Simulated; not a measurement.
Input

```yaml
crystal:
  lattice:
    - [1.7194884319, 0.0, 0.0]
    - [-0.8597442159, 1.4891206635, 0.0]
    - [0.0, 0.0, 8.1983522284]
  atoms:
    - { symbol: C, position: [0.3333333333, 0.6666666667, 0.25] }
    - { symbol: C, position: [0.6666666667, 0.3333333333, 0.75] }
hamiltonian:
  xc: pbe
  pseudopotentials:
    kind: paw
    paw:
      C: "pseudopotentials/C.paw"
basis:
  ecutwfc: 420
  fft_grid_basis: typed
kpoints:
  mp_grid: { grid: [34, 34, 7], shift: [0, 0, 0] }
magnetization:
  spin_polarized: false
scf:
  occupations: { method: fermi_dirac, width: 0.1 }
```

and its output:

```
Engine: dft, x86_64-unknown-linux-gnu
Pseudopotentials: kind: paw
Pseudopotential: C, paw, valence charge 4, recommended cutoff 420 eV (normal) 
Functional definition: PBE
  parameter kappa = 0.804
  parameter beta = 0.06672455060314922
  exchange = pbe_x(kappa = kappa, mu = beta*pi^2/3)
  correlation = pbe_c(beta = beta)
Crystal: 2 atoms, lattice volume = 20.992 Å³
Basis set: ecut = 420 eV, 393 PW (Γ)
Bands: 8, of which v1, the nominal top of the filled ones, is band 4 counted from 1 (3 counted from 0)
Symmetry: 24 space group operations
Space group: P63/mmc (ITA 194), of the structure as read, at distance tolerance 2.8e-5 Å
k-points: 456 of 8092
Non-local potential: C, projectors of the file, l = 0: 2, l = 1: 2, l = 2: 1
PAW form: soft (Blöchl's): semilocal exchange-correlation on the pseudo side does not see the compensation charge
PAW one-centre angular grid: C, 110 points (default); XC on 64 Gauss nodes
Initial density: superposition of atomic densities (neutral atoms: chi_scale 0, normalization atom), corrected by the library's trained network
Initial wavefunctions: pseudopotential atomic-orbital guess
Functional: x = pbe(κ = 0.804, μ = 0.2195149727645171), c = pbe(β = 0.06672455060314922)
SCF iter   1: F=—  HF=-493.977162 eV  |F-HF|=—  |Δ(HF+E_count)|=         —  Δρ=1.05e-2  dr2=1.43e-2  ethr=1.77e-3  ⟨swp⟩=5.2  Hψ=25474  notcnv=0
SCF iter   2: F=—  HF=-493.994281 eV  |F-HF|=—  |Δ(HF+E_count)|=   1.71e-2  Δρ=1.45e-3  dr2=2.97e-4  ethr=1.79e-4  ⟨swp⟩=2.1  Hψ=9190  notcnv=0
SCF iter   3: F=—  HF=-493.994823 eV  |F-HF|=—  |Δ(HF+E_count)|=   5.42e-4  Δρ=2.64e-4  dr2=9.31e-6  ethr=3.71e-6  ⟨swp⟩=2.5  Hψ=6049  notcnv=0
SCF iter   4: F=—  HF=-493.994826 eV  |F-HF|=—  |Δ(HF+E_count)|=   2.35e-6  Δρ=2.21e-5  dr2=2.50e-8  ethr=1.16e-7  ⟨swp⟩=2.3  Hψ=5277  notcnv=0
iter 5 did not close the SCF: its close was put off for the readings that it lacked (scf_convergence_deferred on its scf_iter line)
SCF iter   5: F=-493.994826 eV  HF=-493.994826 eV  |F-HF|=1.09e-9  |Δ(HF+E_count)|=   2.22e-7  Δρ=1.95e-6  dr2=3.01e-10  ethr=3.13e-10  ⟨swp⟩=2.0  Hψ=5642  notcnv=0
SCF iter   6: F=-493.994826 eV  HF=-493.994826 eV  |F-HF|=3.18e-12  |Δ(HF+E_count)|=   1.18e-9  Δρ=1.12e-7  dr2=1.48e-12  ethr=3.76e-12  ⟨swp⟩=1.0  Hψ=11007  notcnv=0
SCF 1 converged in 6 iterations: F = -493.994826 eV  dr2 = 1.48e-12
SCF converged after 6 iterations
Free energy (F): -493.994826 eV
Harris-Foulkes:  -493.994826 eV  (|F-HF|=3.18e-12)
Internal energy: -493.972353 eV  (E = F + TS)
E sigma→0 (E₀):  -493.983589 eV
Entropy (-TS):   -0.022473 eV (-11.237 meV/atom)
Fermi energy:    6.014179 eV
--- Per-component energies (eV) ---
  E_band       = -24.687712
  E_kinetic    = 171.227462
  E_local      = -378.079554  (includes V_loc(G=0)·N_el)
  E_nonlocal   = 53.904258
  E_hartree    = 127.685545
  E_xc         = -93.998790
  E_vxc        = -116.356518  (∫ρ·V_xc dr)
  E_paw        = -196.403993  (= ΣΔE_a)
  E_vpaw       = -10.754480  (= ΣTr[D̂ρ^β])
  E_aug_tail   = 0.000011  (compensation charges beyond the density's cutoff)
  E_ewald      = -178.307291
  E_smearing   = -0.022473  (= −TS)
  E_closure    = 0.000000  (closes the sum)
  Σ components = -493.994826   (vs F -493.994826, Δ=0.00e0)
```

Command:

```sh
dft run input.yaml --threads 1 --pin off --max-ram 3584MiB --backend cpu --events-out ev --progress --plain --runs-dir out
```

On 1 thread of Intel(R) Xeon(R) Platinum 8259CL CPU @ 2.50GHz (Skylake/Cascade Lake) (shared host) this took about 4.7 s of wall time and 4.7 s of CPU time.
